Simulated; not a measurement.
AgI in the zincblende structure, relaxed with r2SCAN: space group F-43m (No. 216), cubic; conventional cell a = 6.577 Å, 35.57 Å³ an atom. Around Ag lie 4 I at 2.85 Å; around I lie 4 Ag at 2.85 Å. The primitive cell holds 2 atoms in 71.13 Å³. Non-magnetic throughout; all numbers are computed.

Computed values: Without spin-orbit coupling PBE's valence top is a threefold level at Γ and the gap is 1.341 eV; with it the level splits into four states above two, Δ₀ = 0.639 eV apart. HSE06 (4×4×4) gives a least gap of 2.51 eV, direct. In PBE's bands the lowest conduction level rises by 0.180 eV from Γ to the point 0.0955 1/Å along Γ–X; the direct gap at Γ is 1.34 eV. r2SCAN's ε∞ is 4.63.

Problem. If the centre of gravity stays and the conduction band doesn't move, what gap follows with spin-orbit coupling?

Solution. The fourfold level rises by Δ₀/3 = 0.213 eV and the twofold one falls by 2Δ₀/3, so E_g ≈ 1.341 − 0.213 = 1.128 eV. The PBE+SOC run gives 1.115 eV, -0.012 eV from the estimate.

Problem. At what wavelength does absorption set in by HSE06, excitons left aside?

Solution. λ = 1239.84 eV nm/E: 494 nm for the least gap. The direct edge lies in the visible range.

Problem. Estimate the electron mass at Γ from the rise of PBE's conduction level.

Solution. A parabola gives m*/mₑ = (ħ²/2mₑ) k²/ΔE = 3.810 × 0.0955²/0.180 = 0.193. The band flattens away from Γ; with E(1 + E/E_g) = ħ²k²/2m* the mass at the edge is 0.193/(1 + 0.180/1.34) = 0.170 (1/E_g is only a rough value for the bending). It is PBE's mass, and a gap that is too small makes it too light.

Problem. What refractive index and reflectivity at normal incidence follow, below the gap and above the phonons?

Solution. n = √4.63 = 2.152; R = ((n − 1)/(n + 1))² = (1.152/3.152)² = 13.4 % a face.

Only the levels marked +SOC include spin-orbit coupling.

The meshes of the hybrids are coarse, so their gaps aren't converged to the digits shown.

Run times: 6 timed runs behind this (inputs of 2 atoms) took 4 to 84 s of wall time each (median 11 s), on 2 threads of Arm Neoverse V1. Among them: PBE band structure, 4 s; PBE relaxation, 6.8 s; r2SCAN relaxation, 9.7 s; HSE06 single point, 34 s. Launch command: `dft run input.yaml --threads 2 --pin off --max-ram 2211MiB --backend cpu --events-out ev --progress --plain --runs-dir out`. The times give a sense of scale, and aren't a controlled comparison. The hosts were shared with other jobs. The program was a development build.
